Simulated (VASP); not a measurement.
## MoSe2: single point with PBEsol+U

The system is MoSe2.

```
CELL_PARAMETERS angstrom
0.00000 3.15174 3.15174
3.15174 0.00000 3.15174
3.15174 3.15174 0.00000
ATOMIC_POSITIONS crystal
Mo 0.00000 0.00000 0.00000
Se 0.25000 0.25000 0.25000
Se 0.75000 0.75000 0.75000
```

Measurements of this composition are mostly on another form, of space group No. 194.

```json
{
  "Program": "VASP 6.6.1",
  "Task": "single point",
  "Functional": "PBEsol",
  "Potentials or basis": "VASP PAW PBE potentials, release 64 (Mo_sv, Se)",
  "Cutoff": "520 eV",
  "k mesh": "5 × 5 × 5",
  "Occupations": "gaussian, width 0.05 eV",
  "Spin": "collinear spin, ferromagnetic start",
  "Starting moments": "[1.0, 0.0, 0.0] μB",
  "Fixed moment": "1 μB",
  "Hubbard terms": "Mo d U = 8 eV",
  "Further INCAR settings": "ALGO = Fast; EDIFF = 1e-07"
}
```

The pressure is 2.4 GPa and the net moment is 1.00 μB per cell. The site moments are Mo +1.33; Se -0.14 μB and the valence electrons inside the program's atomic spheres are Mo 12.06; Se 3.85.

Eigenvalues of the final occupation matrices:
```tsv
site	spin	trace	eigenvalues
site 1 d	1	2.51	0.25 0.25 0.25 0.88 0.88
site 1 d	2	1.20	0.05 0.05 0.37 0.37 0.37
```

It took 23 s on 1 thread of Intel(R) Xeon(R) 6975P-C (Granite Rapids) (shared host), peak memory 0.24 GiB.

Caveat: the PAW data sets were made with another functional, which shifts forces and pressure a little; the total moment is fixed, so each spin has its own Fermi level. The state reached can hang on the start; a lower one may exist.
